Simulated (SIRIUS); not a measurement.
# TiSe2 (P4/mmm) in SIRIUS: reference runs

Aim: a first look at TiSe2 with PBE, on the cell as given.

Program: SIRIUS 7.12.0. These are calculated values, not measurements. Logs are shortened: lines on timing, memory, paths and dates and some standing lists are left out, and cuts for length are marked. The log counts tension as positive stress, the text compression.

## Step 1: The crystal as given

It takes space group P4/mmm (No. 123, tetragonal). The conventional cell has a = 3.685 Å, b = 3.685 Å, c = 4.896 Å, α = 90.00°, β = 90.00°, γ = 90.00°. Ti (site symmetry 4/mmm) is surrounded by 6 Se at 2.45 to 2.61 Å. Se (site symmetry 4/mmm) has 2 Ti at 2.45 Å as nearest neighbours. Around Se (site symmetry 4/mmm) lie 4 Ti at 2.61 Å.

The cell was built by a generator and needn't be a form met in nature.

## Step 2: Single point, PBE

Contents of sirius.json:

```json
{
  "control": {
    "processing_unit": "cpu",
    "verbosity": 2,
    "num_bands_to_print": 32,
    "print_forces": true,
    "print_stress": true
  },
  "parameters": {
    "electronic_structure_method": "pseudopotential",
    "xc_functionals": ["XC_GGA_X_PBE", "XC_GGA_C_PBE"],
    "gk_cutoff": 9.3,
    "pw_cutoff": 18.6,
    "ngridk": [7, 7, 6],
    "shiftk": [0, 0, 0],
    "smearing": "fermi_dirac",
    "smearing_width": 0.0018374661,
    "num_bands": 32,
    "num_mag_dims": 0,
    "num_dft_iter": 100,
    "energy_tol": 1e-08,
    "density_tol": 1e-06
  },
  "iterative_solver": {
    "type": "davidson",
    "min_tolerance": 1e-10
  },
  "mixer": {
    "type": "anderson",
    "beta": 0.7,
    "max_history": 8
  },
  "settings": {
    "tol_ne": 1e-10,
    "pseudo_grid_cutoff": 6.5
  },
  "unit_cell": {
    "lattice_vectors": [
      [6.964396659696, 0.0, 0.0],
      [0.0, 6.964396659696, 0.0],
      [0.0, 0.0, 9.25183454451]
    ],
    "atom_coordinate_units": "lattice",
    "atom_types": ["Ti", "Se"],
    "atom_files": {
      "Se": "Se.json",
      "Ti": "Ti.json"
    },
    "atoms": {
      "Ti": [
        [0.0, 0.0, 0.0]
      ],
      "Se": [
        [0.0, 0.0, 0.5],
        [0.5, 0.5, 0.0]
      ]
    }
  }
}
```

Potentials or basis: PseudoDojo 0.4.1 PBE standard (scalar relativistic).

Run with:

```sh
> upf_to_json Se.upf
> upf_to_json Ti.upf
> OMP_NUM_THREADS=1 sirius.scf --input=sirius.json --output=out.json --task=0
```

Log:

```text
[info] SIRIUS version : 7.12.0
[info] number of MPI ranks           : 1
[info] MPI grid                      : 1 1
[info] maximum number of OMP threads : 1
[fft] FFT context for density and potential
[fft] =====================================
[fft]   comm size                             : 1
[fft]   plane wave cutoff                     : 18.6
[fft]   grid size                             : 45 45 60   total : 121500
[fft]   grid limits                           : -22 22   -22 22   -29 30
[fft]   number of G-vectors within the cutoff : 24404
[fft]   local number of G-vectors             : 24404
[fft]   number of G-shells                    : 3533
[fft] FFT context for coarse grid
[fft] =====================================
[fft]   comm size                             : 1
[fft]   plane wave cutoff                     : 18.6
[fft]   grid size                             : 45 45 60   total : 121500
[fft]   grid limits                           : -22 22   -22 22   -29 30
[fft]   number of G-vectors within the cutoff : 24404
[fft]   local number of G-vectors             : 24404
[fft]   number of G-shells                    : 3533
[unit cell] lattice vectors
[unit cell]   a1 :       6.9643966597      0.0000000000      0.0000000000
[unit cell]   a2 :       0.0000000000      6.9643966597      0.0000000000
[unit cell]   a3 :       0.0000000000      0.0000000000      9.2518345445
[unit cell] reciprocal lattice vectors
[unit cell]   b1 :       0.9021865948      0.0000000000      0.0000000000
[unit cell]   b2 :       0.0000000000      0.9021865948      0.0000000000
[unit cell]   b3 :       0.0000000000      0.0000000000      0.6791285855
[unit cell] unit cell volume :       448.74007329 [a.u.^3]
[unit cell] 1/sqrt(omega)    :         0.04720658
[unit cell] MT volume        :         0.00000000 ( 0.00%)
[unit cell] IT volume        :       448.74007329 (100.00%)
[unit cell] number of atom types : 2
[unit cell] type id : 0 symbol : Ti mt_radius :  15.850000 num_atoms : 1
[unit cell] type id : 1 symbol : Se mt_radius :  12.130000 num_atoms : 2
[unit cell] total number of atoms : 3
[unit cell] number of symmetry classes : 3
[unit cell] number of PAW atoms : 0
[unit cell] atom id  type id  class id             position                      vector_field
[unit cell] ------------------------------------------------------------------------------------------
[unit cell]      0        0        0      0.00000   0.00000   0.00000      0.00000   0.00000   0.00000
[unit cell]      1        1        1      0.00000   0.00000   0.50000      0.00000   0.00000   0.00000
[unit cell]      2        1        2      0.50000   0.50000   0.00000      0.00000   0.00000   0.00000
[unit cell] atom id         position (Cartesian, a.u.)
[unit cell] ---------------------------------------------
[unit cell]      0       0.000000    0.000000    0.000000
[unit cell]      1       0.000000    0.000000    4.625917
[unit cell]      2       3.482198    3.482198    0.000000
[unit cell] class id : 0 atom id : 0
[unit cell] class id : 1 atom id : 1
[unit cell] class id : 2 atom id : 2
[unit cell] minimum bond length:     4.625917
[unit cell] total number of pseudo wave-functions: 28
[sym] space group number   : 123
[sym] international symbol : P4/mmm
[sym] Hall symbol          : -P 4 2
[sym] space group transformation matrix :
[sym]   1.0000  0.0000  0.0000
[sym]   0.0000  1.0000  0.0000
[sym]   0.0000  0.0000  1.0000
[sym] space group origin shift :
[sym]   0.0000  0.0000  0.0000
[... 325 lines left out ...]
[find] | SCF iteration  17 out of 100|
[find] +------------------------------+
[diagonalize] iterative solver tolerance (occupied, empty): 5.57535e-08 5.57535e-08
[diagonalize] average number of iterations: 2.225
[diagonalize] Lowest band energies
[diagonalize] ik:    0   -1.762948   -1.403157   -1.402473   -1.399567   -1.399567   -1.398976   -1.373179   -1.372447   -1.372434   -1.372331   -1.372331   -0.892252   -0.892252   -0.886201   -0.158213   -0.087091    0.206290    0.278648    0.278648    0.314269    0.361461    0.369950    0.374257    0.374257    0.377019    0.377019    0.403593    0.520019    0.579696    0.627904    0.767061    0.771450
[diagonalize] ik:    1   -1.762933   -1.403162   -1.402468   -1.399568   -1.399567   -1.398977   -1.373178   -1.372443   -1.372435   -1.372332   -1.372331   -0.892528   -0.892198   -0.886180   -0.152910   -0.086728    0.211083    0.240954    0.264910    0.336986    0.343315    0.345879    0.356689    0.375229    0.395647    0.407455    0.416061    0.544134    0.604025    0.643893    0.723277    0.765120
[diagonalize] ik:    2   -1.762899   -1.403173   -1.402456   -1.399572   -1.399566   -1.398981   -1.373175   -1.372438   -1.372433   -1.372335   -1.372331   -0.893147   -0.892075   -0.886131   -0.138684   -0.087751    0.193378    0.225000    0.243108    0.298626    0.311437    0.359008    0.366797    0.377455    0.412860    0.425066    0.458491    0.575141    0.646690    0.690262    0.690454    0.745120
[diagonalize] ik:    3   -1.762871   -1.403183   -1.402446   -1.399575   -1.399566   -1.398984   -1.373172   -1.372440   -1.372425   -1.372337   -1.372331   -0.893641   -0.891977   -0.886091   -0.121975   -0.093448    0.165447    0.229960    0.245723    0.269340    0.280882    0.362551    0.379283    0.389517    0.422348    0.429576    0.502048    0.573507    0.668646    0.676908    0.708820    0.729113
[diagonalize] ik:    4   -1.762919   -1.403164   -1.402462   -1.399568   -1.399568   -1.398978   -1.373176   -1.372438   -1.372437   -1.372332   -1.372332   -0.892477   -0.892470   -0.886158   -0.148059   -0.086362    0.215956    0.233569    0.239699    0.332413    0.336570    0.348432    0.368400    0.373039    0.386467    0.403649    0.429363    0.575053    0.629393    0.653849    0.706882    0.758964
[diagonalize] ...
[diagonalize] ik:   35   -1.762869   -1.403170   -1.402450   -1.399572   -1.399568   -1.398979   -1.373258   -1.372439   -1.372429   -1.372336   -1.372333   -0.893078   -0.892338   -0.886092   -0.126172   -0.085503    0.173144    0.217118    0.230281    0.236273    0.294268    0.366024    0.377929    0.422087    0.422408    0.437184    0.536825    0.601807    0.625279    0.677804    0.688901    0.726019
[diagonalize] ik:   36   -1.762842   -1.403174   -1.402441   -1.399575   -1.399568   -1.398981   -1.373255   -1.372441   -1.372421   -1.372339   -1.372333   -0.893571   -0.892239   -0.886053   -0.117460   -0.079905    0.148973    0.195479    0.225490    0.229916    0.302943    0.365304    0.393615    0.418511    0.439049    0.459410    0.527113    0.585269    0.601130    0.655725    0.686577    0.716285
[diagonalize] ik:   37   -1.762840   -1.403162   -1.402438   -1.399571   -1.399571   -1.398976   -1.373255   -1.372442   -1.372419   -1.372336   -1.372336   -0.892960   -0.892950   -0.886046   -0.120560   -0.079540    0.173104    0.220179    0.222112    0.230339    0.266004    0.358600    0.397649    0.404086    0.423023    0.425220    0.518039    0.622925    0.632111    0.680824    0.723655    0.739404
[diagonalize] ik:   38   -1.762816   -1.403156   -1.402428   -1.399574   -1.399571   -1.398974   -1.373252   -1.372444   -1.372412   -1.372338   -1.372336   -0.893449   -0.892856   -0.886009   -0.115797   -0.074337    0.168675    0.213319    0.214072    0.229003    0.268006    0.339431    0.399351    0.416647    0.425530    0.426199    0.473619    0.643339    0.648665    0.674832    0.687979    0.757438
[diagonalize] ik:   39   -1.762796   -1.403142   -1.402419   -1.399574   -1.399574   -1.398968   -1.373250   -1.372446   -1.372404   -1.372338   -1.372338   -0.893351   -0.893349   -0.885974   -0.114445   -0.069517    0.191222    0.205931    0.223055    0.235044    0.246402    0.306197    0.402724    0.414147    0.418130    0.418601    0.431721    0.669536    0.676570    0.698310    0.720315    0.723722
[find] Charges and magnetic moments
[find] --------------------------------------------------------------------------------
[find] total charge          : 44.000000
[find] Energy
[find] --------------------------------------------------------------------------------
[find] valence_eval_sum               :     -33.93261915
[find] <rho|V^{XC}>                   :     -43.74346103
[find] <rho|E^{XC}>                   :     -57.14453206
[find] <mag|B^{XC}>                   :       0.00000000
[find] <rho|V^{H}>                    :     170.86733367
[find] one-electron contribution      :    -161.05649180 (Ha),    -322.11298359 (Ry)
[find] hartree contribution           :      85.43366684
[find] xc contribution                :     -57.14453206
[find] ewald contribution             :    -169.14207782
[find] PAW contribution               :       0.00000000
[find] smearing (-TS)                 :      -0.00068880
[find] SCF correction                 :      -0.00000054
[find] Total energy                   :    -301.90943537 (Ha),    -603.81887075 (Ry)
[find] Free energy (E-TS)             :    -301.91012417 (Ha),    -603.82024834 (Ry)
[find] band gap (eV)                  :       0.00000000
[find] Efermi                         :       0.35858760
[find] iteration : 17, RMS (target) : 4.8736e-07 (1.0000e-06) , energy difference (target) : 5.0800e-09 (1.0000e-08)
[find] bands are converged : false
[find] iterative solver converged : false
[find] converged after 18 SCF iterations!
[find] Charges and magnetic moments
[find] --------------------------------------------------------------------------------
[find] total charge          : 44.000000
[find] Energy
[find] --------------------------------------------------------------------------------
[find] valence_eval_sum               :     -33.93261915
[find] <rho|V^{XC}>                   :     -43.74346103
[find] <rho|E^{XC}>                   :     -57.14453206
[find] <mag|B^{XC}>                   :       0.00000000
[find] <rho|V^{H}>                    :     170.86733367
[find] one-electron contribution      :    -161.05649180 (Ha),    -322.11298359 (Ry)
[find] hartree contribution           :      85.43366684
[find] xc contribution                :     -57.14453206
[find] ewald contribution             :    -169.14207782
[find] PAW contribution               :       0.00000000
[find] smearing (-TS)                 :      -0.00068880
[find] SCF correction                 :      -0.00000054
[find] Total energy                   :    -301.90943537 (Ha),    -603.81887075 (Ry)
[find] Free energy (E-TS)             :    -301.91012417 (Ha),    -603.82024834 (Ry)
[find] band gap (eV)                  :       0.00000000
[find] Efermi                         :       0.35858760
[ground_state] === stress tensor components [kbar] ===
[ground_state] === stress_kin ===
[ground_state] -78639.097725    0.000000   -0.000000
[ground_state]     0.000000-78639.097725   -0.000000
[ground_state]    -0.000000   -0.000000-78981.626458
[ground_state] === stress_har ===
[ground_state] -19080.400718    0.000000   -0.000000
[ground_state]     0.000000-19080.400718   -0.000000
[ground_state]    -0.000000   -0.000000-17852.580881
[ground_state] === stress_ewald ===
[ground_state] 36710.218862    0.000000   -0.000000
[ground_state]     0.00000036710.218862    0.000000
[ground_state]    -0.000000    0.00000037475.187168
[ground_state] === stress_vloc ===
[ground_state]  6385.208117    0.000000    0.000000
[ground_state]     0.000000 6385.208117    0.000000
[ground_state]     0.000000    0.000000 4682.540889
[ground_state] === stress_xc ===
[ground_state] -8331.447780    0.000000    0.000000
[ground_state]     0.000000-8331.447780    0.000000
[ground_state]     0.000000    0.000000-8341.923796
[ground_state] === stress_core ===
[ground_state] 17806.482964    0.000000    0.000000
[ground_state]     0.00000017806.482964    0.000000
[ground_state]     0.000000    0.00000017807.958558
[ground_state] === stress_nonloc ===
[ground_state] 45152.040865    0.000000    0.000000
[ground_state]     0.00000045152.040865   -0.000000
[ground_state]     0.000000   -0.00000045206.369786
[ground_state] === stress_us_nl ===
[ground_state] 45152.040865    0.000000    0.000000
[ground_state]     0.00000045152.040865   -0.000000
[ground_state]     0.000000   -0.00000045206.369786
[ground_state] === stress_total ===
[ground_state]     3.004586    0.000000   -0.000000
[ground_state]     0.000000    3.004586   -0.000000
[ground_state]    -0.000000   -0.000000   -4.074733
[ground_state] ==== total Forces in Ha/bohr =====
[ground_state] atom:    0, force:       0.0000000      0.0000000      0.0000000
[ground_state] atom:    1, force:       0.0000000      0.0000000      0.0000000
[ground_state] atom:    2, force:       0.0000000      0.0000000      0.0000000
[ground_state] ==== ultrasoft contribution from Qij =====
[ground_state] atom:    0, force:       0.0000000      0.0000000      0.0000000
[ground_state] atom:    1, force:       0.0000000      0.0000000      0.0000000
[ground_state] atom:    2, force:       0.0000000      0.0000000      0.0000000
[ground_state] ==== non-local contribution from Beta-projector =====
[ground_state] atom:    0, force:       0.0000000      0.0000000      0.0000000
[ground_state] atom:    1, force:       0.0000000      0.0000000      0.0000000
[ground_state] atom:    2, force:       0.0000000      0.0000000      0.0000000
[ground_state] ==== contribution from local potential =====
[ground_state] atom:    0, force:       0.0000000      0.0000000      0.0000000
[ground_state] atom:    1, force:       0.0000000      0.0000000      0.0000000
[ground_state] atom:    2, force:       0.0000000      0.0000000      0.0000000
[ground_state] ==== contribution from core density =====
[ground_state] atom:    0, force:       0.0000000      0.0000000      0.0000000
[ground_state] atom:    1, force:       0.0000000      0.0000000      0.0000000
[ground_state] atom:    2, force:       0.0000000      0.0000000      0.0000000
[ground_state] ==== Ewald forces from ions =====
[ground_state] atom:    0, force:       0.0000000      0.0000000      0.0000000
[ground_state] atom:    1, force:       0.0000000      0.0000000      0.0000000
[ground_state] atom:    2, force:       0.0000000      0.0000000      0.0000000
[~DFT_ground_state] local op. applied: 46714
[~DFT_ground_state] evp. work count: 5733.24
[~DFT_ground_state] number of iterative solver steps: 1939
```

Wall time 2 min (1 thread of Intel Xeon 6975P-C (Granite Rapids), shared host); peak memory 0.71 GiB.

What came out:

```yaml
Free_energy: -8215.3930 eV
Pressure: -0.1 GPa
Band_gap_on_the_k_mesh: none (metal or under the smearing width)
```
